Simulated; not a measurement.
# SnO2: the cost of one run

Computed with an electronic-structure code (DFT PBE+D3(BJ), scalar-relativistic, plane waves, PAW, unless a step's input says otherwise).

**1. The starting structure**

It takes space group Cmmm (No. 65, orthorhombic). The conventional cell has a = 3.132 Å, b = 13.507 Å, c = 3.132 Å, α = 90.00°, β = 90.00°, γ = 90.00°. Sn (site symmetry mmm) is surrounded by 2 O at 2.07 Å. O (site symmetry m2m) is surrounded by 1 Sn at 2.07 Å.

As a file:

```cif
data_structure
_symmetry_space_group_name_H-M 'Cmmm'
_symmetry_Int_Tables_number 65
_cell_length_a 3.1319
_cell_length_b 13.5071
_cell_length_c 3.1319
_cell_angle_alpha 90.000
_cell_angle_beta 90.000
_cell_angle_gamma 90.000
_cell_volume 132.49
loop_
_atom_site_label
_atom_site_type_symbol
_atom_site_symmetry_multiplicity
_atom_site_Wyckoff_symbol
_atom_site_fract_x
_atom_site_fract_y
_atom_site_fract_z
_atom_site_occupancy
Sn1 Sn 2 a 0.00000 0.00000 0.00000 1
O1 O 4 i 0.00000 0.84662 0.00000 1
```

The cell is invented: sheets of the HgO2 type stacked in turn (Cmmm, No. 65). Its size is a rough estimate.

**2. The guess as it stands, on a coarse mesh**

The input, input.yaml:

```yaml
crystal:
  lattice:
    - [1.56596342, -6.75354604, 0.0]
    - [1.56596342, 6.75354604, 0.0]
    - [0.0, 0.0, 3.13192684]
  atoms:
    - { symbol: Sn, position: [0.0, 0.0, 0.0] }
    - { symbol: O, position: [0.15338409, 0.84661591, 0.0] }
    - { symbol: O, position: [0.84661591, 0.15338409, 0.0] }
basis:
  ecutwfc: 420
kpoints:
  mp_grid: { grid: [6, 6, 6] }
hamiltonian:
  xc: pbe
  dispersion: d3bj
scf:
  occupations: { method: gaussian, width: 0.1 }
  lower_state_search: "off"
output:
  forces: true
  stress: true
  eigenvalues: true
```

Run with:

```bash
$ dft run input.yaml --threads 1 --pin off --max-ram 2560MiB --backend cpu --events-out ev --progress --plain --runs-dir out
```

**Question.** How long does this run take on 1 thread of Intel Xeon at 2.50GHz (Skylake/Cascade Lake), shared host, and how much memory does it need?

About 6.8 s, with a peak of 0.37 GiB.
